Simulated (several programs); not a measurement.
**What each method gives for K₂Te (antifluorite)**

K₂Te built on the antifluorite prototype, relaxed with r2SCAN in the unnamed code, was computed with several methods. The symmetry is Fm-3m (No. 225, cubic); a = 8.182 Å in the conventional setting, 45.64 Å³ an atom. Te is surrounded by 8 K at 3.54 Å; K is surrounded by 4 Te at 3.54 Å. No spin polarisation and no zero-point or thermal motion.

```
Te K
1.0
     0.00000    4.09087    4.09087
     4.09087    0.00000    4.09087
     4.09087    4.09087    0.00000
Te K
1 2
Direct
  0.00000 0.00000 0.00000
  0.25000 0.25000 0.25000
  0.75000 0.75000 0.75000
```

Gaps and times are for a single point on this cell; volume and bulk modulus come from each method's own relaxation or energy curve at fixed shape. Times are rough, from shared hosts (Arm Neoverse V2; Intel Xeon Platinum 8175M CPU @ 2.50GHz). A dagger marks a closed or tiny gap in a crystal that DFT finds insulating: a failure of the method or a wrong SCF state. PM6 (MOPAC), PM7 (MOPAC), GFN1-xTB (tblite), GFN2-xTB (tblite) treat a cluster of cells at its zone centre, which samples few k points: where these miss a band edge, the gap comes out too large for that reason alone. Gaps from k meshes are read at a limited set of points (mesh, symmetry points, PBE's band edges), so each method's own least gap may be somewhat smaller. xTB and the PM methods were fitted mostly to molecules, and can miss a solid's gap by electronvolts. Minimal bases can be far off for gaps. Times of the plane-wave ladder aren't listed, since it ran on unlike processors and cards. GLLB-SC's gap includes the derivative discontinuity. G0W0 is at finite bands, cutoff and mesh. d marks a direct gap, i an indirect one (no mark: not told apart), a dash a value that wasn't computed or didn't pass its checks.

```csv
method,kind,gap (eV),own volume (Å³/atom),bulk modulus (GPa),atoms computed,processor time
PM7 (MOPAC),semi-empirical,7.51,–,–,cluster,–
PM6 (MOPAC),semi-empirical,6.36,–,–,cluster,–
GFN1-xTB (tblite),tight binding,0.00†,–,–,cluster,–
light PBE (260 eV and a coarse mesh),light plane-wave,2.15 i,–,–,3,0.78 s
GFN2-xTB (tblite),tight binding,0.00†,–,–,cluster,–
PBE,semilocal,2.18 i,46.45,13,3,–
r2SCAN,semilocal,2.59 i,45.64,14,3,–
PBE/SZV (CP2K),small basis,0.98 d,48.34,14,3,–
PBE/single zeta (GPAW),small basis,1.66 d,–,–,3,–
PBE/DZVP (CP2K),small basis,2.14 i,47.26,13,3,–
GLLB-SC (GPAW),model potential,5.30,–,–,3,–
G0W0@PBE (210 eV screening cutoff),many-body,3.61,–,–,3,–
```

Against r2SCAN (2.59 eV) and with closed or daggered gaps left aside, the nearest gap at the points sampled is that of PBE (-0.41 eV) and the farthest that of PM7 (MOPAC) (+4.92 eV). r2SCAN is only a yardstick of convenience: semilocal gaps usually lie below measured ones, which GLLB-SC and hybrids aim to mend.

Volumes against r2SCAN's: PBE +1.8 %, PBE/SZV (CP2K) +5.9 %, PBE/DZVP (CP2K) +3.5 %.

No spin-orbit coupling is included; it can move band edges with weight on the heavy atoms by tenths of an eV.
